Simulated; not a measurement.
# Phonon spectrum of SiO$_{2}$

Computed with an electronic-structure code, DFT PBE+D3(BJ), scalar-relativistic, plane waves, PAW. Cutoff 420 eV, 12×12×6 k-points (Γ-centred), fixed occupations. No spin polarisation. Phonons by linear response, acoustic sum rule imposed.

Relaxed structure:
```
CELL_PARAMETERS angstrom
2.68648 0.00000 0.00000
-1.34324 2.32656 0.00000
0.00000 0.00000 4.60147
ATOMIC_POSITIONS crystal
Si 0.00000 0.00000 0.00000
O 0.33333 0.66667 0.19899
O 0.66667 0.33333 0.80101
```

It was reached by relaxing an invented guess, and it needn't be the stable form of this composition. The q mesh is coarse, so values between its points are rough.

Force constants from linear response on a 3×3×2 q mesh.

Question: Is the structure dynamically stable on the q mesh?

Answer: Yes, on this mesh: no mode is imaginary.

Question: Give the frequencies (cm⁻¹) at the zone-boundary points of high symmetry (interpolated where a point lies off the q mesh).

Answer:
```csv
point,q,frequencies
M,0.500 0.000 0.000,285 393 438 480 519 651 726 744 836
K,0.333 0.333 0.000,285 464 464 540 649 649 696 724 724
A,0.000 0.000 0.500,31 31 81 537 537 557 557 686 943
L,0.500 0.000 0.500,301 398 443 472 525 648 724 749 819
H,0.333 0.333 0.500,297 455 455 544 641 641 694 730 730
```

The PBE+D3(BJ) phonon run behind this took 2.2 min of wall time on one thread of Intel Xeon 6975P-C (Granite Rapids), with a peak memory of 0.83 GiB. The command was `dft run input.yaml --threads 1 --pin off --max-ram 2560MiB --backend cpu --events-out ev --progress --plain --runs-dir out`. The host was shared, and the program was a development build.
